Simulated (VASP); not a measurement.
# NiSe2 in VASP: how settings move the PBE single point

Aim: see what changed inputs do to the PBE single point of NiSe2 built on the fluorite prototype. This is a trial cell built on a prototype, not taken from a measured structure, and it needn't be the compound's ground state.

Program: VASP 6.6.1. PAW datasets, plane waves. The structure was generated, not taken from experiment, and needn't be the ground state; spin polarisation is off.

### 1 Starting point

The cell comes from an earlier relaxation with r2SCAN in another program.

The symmetry is Fm-3m (No. 225, cubic); a = 6.006 Å in the conventional setting, 18.05 Å³ an atom. Around Ni lie 8 Se at 2.60 Å; around Se lie 4 Ni at 2.60 Å.

The structure in full:

```cif
data_structure
_symmetry_space_group_name_H-M 'P 1'
_symmetry_Int_Tables_number 1
_cell_length_a 4.2466
_cell_length_b 4.2466
_cell_length_c 4.2466
_cell_angle_alpha 60.000
_cell_angle_beta 60.000
_cell_angle_gamma 60.000
_cell_volume 54.15
loop_
_atom_site_label
_atom_site_type_symbol
_atom_site_fract_x
_atom_site_fract_y
_atom_site_fract_z
_atom_site_occupancy
Ni1 Ni 0.00000 0.00000 0.00000 1
Se1 Se 0.25000 0.25000 0.25000 1
Se2 Se 0.75000 0.75000 0.75000 1
```

### 2 The reference run

INCAR

```
ENCUT = 520.000000
SIGMA = 0.020000
EDIFF = 1.00e-07
GGA = PE
PREC = Accurate
IBRION = -1
ISIF = 2
ISMEAR = -1
NBANDS = 18
NELM = 120
NSW = 0
LASPH = .TRUE.
LCHARG = .FALSE.
LWAVE = .FALSE.
LREAL = .FALSE.
```

KPOINTS

```
KPOINTS created by Atomic Simulation Environment
0
Gamma
8 8 8
0 0 0
```

POSCAR

```
Ni Se
 1.0000000000000000
     0.0000000000000000    3.0028279742594504    3.0028279742594504
     3.0028279742594504    0.0000000000000000    3.0028279742594504
     3.0028279742594504    3.0028279742594504    0.0000000000000000
 Ni  Se
   1   2
Cartesian
 -0.0000000000000000  0.0000000000000000  0.0000000000000000
  1.5014139871297252  1.5014139871297252  1.5014139871297252
  4.5042419613891758  4.5042419613891758  4.5042419613891758
```

A file KPOINTS_OPT adds named points for the levels; it doesn't enter the self-consistent loop.

Potentials: the recommended PBE PAW datasets, 22 valence electrons.

The run is started by

```
$ mpirun -np 1 vasp_std
```

### 3 Altered input 1

Changes to INCAR since step 2:

```diff
@@ -9,3 +9,2 @@
 NBANDS = 18
-NELM = 120
 NSW = 0
@@ -15 +14,4 @@
 LREAL = .FALSE.
+AMIX = 0.05
+ALGO = Conjugate
+NELM = 86
```

KPOINTS is that of step 2.

POSCAR is that of step 2.

### 4 Altered input 2

Changes to INCAR since step 2:

```diff
@@ -9,3 +9,2 @@
 NBANDS = 18
-NELM = 120
 NSW = 0
@@ -14,2 +13,3 @@
 LWAVE = .FALSE.
-LREAL = .FALSE.
+LREAL = Auto
+NELM = 60
```

KPOINTS

```
KPOINTS created by Atomic Simulation Environment
0
Monkhorst-Pack
8 8 8
0 0 0
```

POSCAR is that of step 2.

Q: Predict the outcome of this session. Wanted: for each run, changed; ending; energy change; pressure; electronic steps; usable.

As calculated:

| run | changed | ending | energy change (meV/atom) | pressure (GPa) | gap on the mesh (eV; negative: overlap) | electronic steps | time | usable |
| --- | --- | --- | --- | --- | --- | --- | --- | --- |
| ref. | – | converged | 0 | 1.4 | -2.01 | 17 | 35 s | yes |
| 1 | AMIX = 0.05, ALGO = Conjugate, NELM = 86 | converged | 0.0 | 1.3 | -2.01 | 23 | 36 s | yes |
| 2 | LREAL = Auto, NELM = 60, shifted mesh | converged | 1.2 | 1.5 | -1.76 | 16 | 97 s | yes |

**Reading.** Of 2 altered inputs, 2 gave usable results. Among the usable ones with comparable energies, «LREAL = Auto, NELM = 60, shifted mesh» moves the energy most, by 1.2 meV/atom.

Time and hardware: 3 timed runs behind this (inputs of 3 atoms) took 35 to 97 s of wall time each, on one MPI rank of Intel Xeon Platinum 8488C. Of these: PBE single point, 35 s. The hosts were shared, so the times are rough.
